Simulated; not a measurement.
**BaO (antiNiAs structure)**

Computed with an electronic-structure code (plane waves, PAW, 420 eV cutoff): PBE, scalar-relativistic, no spin polarisation, 10×10×6 k-mesh, Gaussian smearing of 0.05 eV. The datasets are the program's generated set soft_2.

```
Ba O
1.0
     3.81295    0.00000    0.00000
    -1.90647    3.30211    0.00000
     0.00000    0.00000    6.64172
Ba O
2 2
Direct
  0.33333 0.66667 0.25000
  0.66667 0.33333 0.75000
  0.00000 0.00000 0.00000
  0.00000 0.00000 0.50000
```

This is a trial structure: the heavier alkaline earths' oxides and chalcogenides take the rock-salt structure.

Elastic constants come from the stress of slightly strained cells with relaxed atoms, in GPa, Voigt order xx, yy, zz, yz, xz, xy in the Cartesian frame of the vectors above.

```
105  60  29   0   0   0
 60 105  29   0   0   0
 29  29 161   0   0   0
  0   0   0  20   0   0
  0   0   0   0  20   0
  0   0   0   0   0  23
```

Is the crystal mechanically stable, and what are its polycrystalline moduli?

Stable against homogeneous strain: the smallest eigenvalue of the tensor is 19.6 GPa. Hill averages: K = 67 GPa, G = 27 GPa, E = 71 GPa, ν = 0.32.

The equation of state, an independent route, gives B0 = 67 GPa; its match is the Reuss value, 67 GPa, which holds for uniform pressure.

Run time: 93 s on 2 threads of Arm Neoverse V1 (shared host), peak memory 0.55 GiB.

 Scalar-relativistic only: spin–orbit splittings of the heavy atoms' levels are missing.
